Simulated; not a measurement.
Input

```yaml
crystal:
  lattice:
    - [-2.1910720922, 2.1910720922, 1.1963253623]
    - [2.1910720922, -2.1910720922, 1.1963253623]
    - [2.1910720922, 2.1910720922, -1.1963253623]
  atoms:
    - { symbol: Ni, position: [0.0, 0.0, 0.0] }
    - { symbol: Ni, position: [0.75, 0.25, 0.5] }
hamiltonian:
  xc: lda
  pseudopotentials:
    kind: paw
    paw:
      Ni: "pseudopotentials/Ni.paw"
basis:
  ecutwfc: 420
  fft_grid_basis: typed
kpoints:
  mp_grid: { grid: [15, 15, 10], shift: [0, 0, 0] }
magnetization:
  spin_polarized: false
scf:
  occupations: { method: fermi_dirac, width: 0.1 }
relax:
  max_steps: 60
  f_tol: 0.01
  cell: {}
```

Output

```
Warning: the record states the generating functional pbe (its physics header spells it `PBE`), which answers neither for hamiltonian.xc's functional nor for the lda family's — results may be inconsistent (PPs are generated against a specific XC)
Warning: crystal.symmetry: narrowed to the stabiliser of the k-point mesh — unitary ops 16 → 4; excluded 12 operations that carry a point of the 15×15×10 mesh (shift [0, 0, 0]) off the mesh (the run samples exactly the mesh kpoints.mp_grid names, as under crystal.symmetry.detect: false, and its converged state has the mesh's symmetry, not the crystal's; ε∞, the Born charges and the force constants of a linear response (`dielectric:` by the response, `phonons.method: dfpt`) are averaged over those of the crystal's operations that the state keeps within a tolerance, where `mesh_tensors`, `unaveraged_element` or `gamma_mean_max_change_ev_ang2` stands beside them; a row that `dielectric.field_direction` solves alone is averaged likewise, with nothing beside; a Γ-centred mesh of equal divisions is mapped onto itself by every operation and keeps the whole group, as does a half-shifted one under kpoints.further_shifts: images)
Engine: dft, aarch64-unknown-linux-gnu
Pseudopotentials: kind: paw
Pseudopotential: Ni, paw, valence charge 18, recommended cutoff 420 eV (normal) 
Functional definition: SPW92
  exchange = slater_x
  correlation = pw_c
Crystal: 2 atoms, lattice volume = 22.973 Å³
Basis set: ecut = 420 eV, 451 PW (Γ)
Bands: 22, of which v1, the nominal top of the filled ones, is band 18 counted from 1 (17 counted from 0)
Symmetry: 4 space group operations
k-points: 608 of 2250
Non-local potential: Ni, projectors of the file, l = 0: 3, l = 1: 2, l = 2: 3, l = 3: 1
PAW form: soft (Blöchl's): semilocal exchange-correlation on the pseudo side does not see the compensation charge
PAW frozen core: Ni, regenerated for the run's functional, and the local potential with it (the file was generated under x = pbe(κ = 0.804, μ = 0.2195149727645171), c = pbe(β = 0.06672455060314922))
PAW one-centre angular grid: Ni, 590 points (default); XC on 64 Gauss nodes
Initial density: superposition of atomic densities (neutral atoms: chi_scale 0, normalization atom), corrected by the library's trained network
Initial wavefunctions: pseudopotential atomic-orbital guess
Functional: x = slater, c = lda
SCF iter   1: F=—  HF=-11545.769576 eV  |F-HF|=—  |Δ(HF+E_count)|=         —  Δρ=2.88e-2  dr2=8.66e-2  ethr=1.77e-3  ⟨swp⟩=4.7  Hψ=49151  notcnv=0
SCF iter   2: F=—  HF=-11545.754203 eV  |F-HF|=—  |Δ(HF+E_count)|=   1.54e-2  Δρ=9.97e-3  dr2=1.04e-2  ethr=2.41e-4  ⟨swp⟩=2.2  Hψ=21894  notcnv=0
SCF iter   3: F=—  HF=-11545.752405 eV  |F-HF|=—  |Δ(HF+E_count)|=   1.80e-3  Δρ=1.12e-3  dr2=1.11e-4  ethr=2.89e-5  ⟨swp⟩=2.5  Hψ=20552  notcnv=0
SCF iter   4: F=—  HF=-11545.752355 eV  |F-HF|=—  |Δ(HF+E_count)|=   4.97e-5  Δρ=1.09e-4  dr2=9.56e-7  ethr=3.09e-7  ⟨swp⟩=2.2  Hψ=21941  notcnv=0
SCF iter   5: F=—  HF=-11545.752355 eV  |F-HF|=—  |Δ(HF+E_count)|=   1.38e-7  Δρ=8.48e-5  dr2=3.58e-7  ethr=2.65e-9  ⟨swp⟩=2.2  Hψ=22396  notcnv=0
SCF iter   6: F=-11545.752355 eV  HF=-11545.752355 eV  |F-HF|=3.89e-10  |Δ(HF+E_count)|=   1.51e-7  Δρ=5.01e-6  dr2=1.65e-9  ethr=2.78e-10  ⟨swp⟩=3.5  Hψ=54854  notcnv=0
SCF 1 converged in 6 iterations: F = -11545.752355 eV  dr2 = 1.65e-9
relax step   1: F+E_penalty+E_count = -11545.75235511 eV  Δ(F+E_penalty+E_count) = +0.000e0 eV  max|allowed force component| = 5.944e-4 eV/Å  Δτ_max = 0.0000 Å  P = -9.446 GPa  Ω = 22.973 Å³  (6 SCF iters, dr2 threshold 1.00e-7 eV, accepted)
Crystal: 2 atoms, lattice volume = 22.377 Å³
...
SCF iter   4: F=-11546.596355 eV  HF=-11546.596355 eV  |F-HF|=3.64e-12  |Δ(HF+E_count)|=  3.64e-12  Δρ=1.08e-7  dr2=9.47e-13  ethr=1.00e-12  ⟨swp⟩=1.0  Hψ=13376  notcnv=0
iter 5 did not close the SCF: its close was put off for the readings that it lacked (scf_convergence_deferred on its scf_iter line)
SCF iter   5: F=-11546.596355 eV  HF=-11546.596355 eV  |F-HF|=1.82e-12  |Δ(HF+E_count)|=  7.28e-12  Δρ=1.87e-8  dr2=2.97e-14  ethr=1.00e-12  ⟨swp⟩=1.0  Hψ=13376  notcnv=0
iter 6 did not close the SCF: its close was put off for the readings that it lacked (scf_convergence_deferred on its scf_iter line)
SCF iter   6: F=-11546.596355 eV  HF=-11546.596355 eV  |F-HF|=3.64e-12  |Δ(HF+E_count)|=  7.28e-12  Δρ=4.01e-9  dr2=1.43e-15  ethr=1.00e-12  ⟨swp⟩=1.0  Hψ=13376  notcnv=0
iter 7 did not close the SCF: its close was put off for the readings that it lacked (scf_convergence_deferred on its scf_iter line)
SCF iter   7: F=-11546.596355 eV  HF=-11546.596355 eV  |F-HF|=0.00e0  |Δ(HF+E_count)|=  3.64e-12  Δρ=1.31e-9  dr2=9.14e-17  ethr=1.00e-12  ⟨swp⟩=1.0  Hψ=13376  notcnv=0
SCF iter   8: F=-11546.596355 eV  HF=-11546.596355 eV  |F-HF|=3.64e-12  |Δ(HF+E_count)|=    0.00e0  Δρ=8.25e-10  dr2=4.25e-17  ethr=1.00e-12  ⟨swp⟩=3.0  Hψ=44190  notcnv=0
SCF 23 converged in 8 iterations: F = -11546.596355 eV  dr2 = 4.25e-17
relax step  23: F+E_penalty+E_count = -11546.59635509 eV  Δ(F+E_penalty+E_count) = -5.305e-6 eV  max|allowed force component| = 2.751e-4 eV/Å  Δτ_max = 0.0000 Å  P = -0.005 GPa  Ω = 20.283 Å³  stress off target by 9.55e-3 GPa  SCF on the basis re-selected at this cell (its energy is not comparable with the rows above)  (8 SCF iters)
basis re-selected at this cell: Δ(F+E_penalty+E_count) = -5.305e-6 eV, ΔP = -0.000 GPa vs the last step (what re-selecting the basis moved, of the pressure what is left beyond the Pulay correction that the steps carried, after the strain that the cell walked since its last selection, with what the two solves' SCF thresholds leave and, on support functions, any second-order correction that the steps lacked; it is no measure of the basis error at this ecutwfc). This SCF's stress stands 9.55e-3 GPa from its target on what of the cell is left free (relax.cell.stress_tol is 5.00e-2 GPa) and its largest allowed force component is 2.75e-4 eV/Å (relax.f_tol is 1.00e-2 eV/Å): within both
SCF converged after 8 iterations
Free energy (F): -11546.596355 eV
Harris-Foulkes:  -11546.596355 eV  (|F-HF|=3.64e-12)
Internal energy: -11546.440110 eV  (E = F + TS)
E sigma→0 (E₀):  -11546.518232 eV
Entropy (-TS):   -0.156245 eV (-78.123 meV/atom)
Fermi energy:    19.245183 eV
--- Per-component energies (eV) ---
  E_band       = -521.288803
  E_kinetic    = 569.381765
  E_local      = -6662.805087  (includes V_loc(G=0)·N_el)
  E_nonlocal   = 1276.932524
  E_hartree    = 2782.767033
  E_xc         = -170.631655
  E_vxc        = -220.914671  (∫ρ·V_xc dr)
  E_paw        = -3125.344363  (= ΣΔE_a)
  E_vpaw       = -1049.418373  (= ΣTr[D̂ρ^β])
  E_aug_tail   = 0.000972  (compensation charges beyond the density's cutoff)
  E_ewald      = -6217.609539
  E_core_change = 0.868241  (= ΣΔE_core)
  E_smearing   = -0.156245  (= −TS)
  E_closure    = 0.000000  (closes the sum)
  Σ components = -11546.596355   (vs F -11546.596355, Δ=0.00e0)
--- Forces (eV/Å), atoms counted from 1 ---
  atom   1  Ni    -0.00027510     0.00027510     0.00000000
  atom   2  Ni     0.00027510    -0.00027510    -0.00000000
  max |Σ_I F_I| component: 0.00e0 eV/Å
--- Stress (GPa, compression-positive) ---
       -0.004669       0.000208       0.002510
        0.000208      -0.004669       0.002510
        0.002510       0.002510      -0.007077
  P = ⅓ Tr σ = -0.0055 GPa (-0.055 kbar)
--- Relaxed structure (20 steps of the walk, 20 accepted, 3 SCFs on fresh bases) ---
  F+E_penalty+E_count = -11546.59635509 eV   max|allowed force component| = 2.751e-4 eV/Å   (the final SCF, on the basis selected at the relaxed cell)
  cell:  # Å, volume = 20.2830 Å³
    - [-2.86897117655976, 2.8693822401628823, 1.1841905167487774]
    - [2.8693822401628823, -2.86897117655976, 1.1841905167487774]
    - [1.4922226764314965, 1.4922226764314965, -1.183437653006768]
  atoms:
    - { symbol: Ni, position: [2.3386598828776228e-5, -2.3386598828776255e-5, -2.7105038920516332e-20] }
    - { symbol: Ni, position: [0.7499766134011712, 0.25002338659882895, 0.5] }
```

Timing: the run behind this (2 atoms in its input) needed 3.3 min (wall time) on 2 threads (processor not recorded). The program was a development build.
